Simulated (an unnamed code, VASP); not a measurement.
**NaS in VASP and in the unnamed code**

File INCAR:

```
SYSTEM = NaS
  PREC = Accurate
  ENCUT = 520
  EDIFF = 1E-6
  ISMEAR = -1
  SIGMA = 0.1
  LREAL = .False.
  LASPH = .True.
  NELM = 80
  ALGO = Normal
  ISIF = 2
  LWAVE = .False.
  LCHARG = .False.
  GGA = PE
  NBANDS = 14
  ISYM = 0
```

File KPOINTS:

```
Automatic mesh
0
Gamma
  6 6 6
  0 0 0
```

Contents of POSCAR:

```
NaS
1.0
    0.0000000000      2.7658620000      2.7658620000
    2.7658620000      0.0000000000      2.7658620000
    2.7658620000      2.7658620000      0.0000000000
Na S
1 1
Direct
    0.0000000000      0.0000000000      0.0000000000
    0.2500000000      0.2500000000      0.2500000000
```

Input for the unnamed code:

```yaml
crystal:
  lattice:
    - [0.0, 2.765862, 2.765862]
    - [2.765862, 0.0, 2.765862]
    - [2.765862, 2.765862, 0.0]
  atoms:
    - { symbol: Na, position: [0.0, 0.0, 0.0] }
    - { symbol: S, position: [0.25, 0.25, 0.25] }
  symmetry: { detect: false }
kpoints:
  mp_grid: { grid: [6, 6, 6], shift: [0, 0, 0] }
magnetization:
  spin_polarized: false
scf:
  occupations: { method: fermi_dirac }
  initial_density: { chi_scale: 0.0 }
hamiltonian:
  pseudopotentials: { kind: paw }
  xc: pbe
basis:
  ecutwfc: 420
output:
  forces: true
  stress: true
  eigenvalues: true
```

The cell was built by a generator and needn't be a form met in nature.

Alike in both runs: task single point; functional PBE; k mesh 6 × 6 × 6; no spin polarisation.

|  | VASP | unnamed code |
| --- | --- | --- |
| version | VASP 6.6.1 | unnamed code |
| potentials or method | VASP PAW PBE potentials, release 64 (Na_pv, S) | PAW plane waves |
| plane-wave cutoff (eV) | 520 | 420 |
| occupations | fermi-dirac, width 0.1 eV | fermi-dirac |
| valence electrons in the cell | 13 | 15 |

```csv
,VASP,unnamed code,unnamed code less VASP
gap on the k mesh at the Fermi level (eV),none,none,-
pressure (GPa),16.6,16.5,-0.17
```

A gap of «none» marks a metal or a gap that the smearing closes. The two sets of potentials don't hold the same shells in valence.

Caveats: so large a pressure means that the cell lies far from this level's equilibrium, or that cutoff or potentials fall short (VASP).

Run times:

- unnamed code: 4.5 s of wall time on 1 thread of an Intel Xeon at 2.6 GHz (Ice Lake), started by `dft run input.yaml --threads 1 --pin off --max-ram 2560MiB --backend cpu --events-out ev --progress --plain --runs-dir out`.

Each time is that of a single run on a host shared with other jobs, which can slow it. A run may also have computed things that aren't shown. The unnamed code was a development build. These times show the scale of the cost.
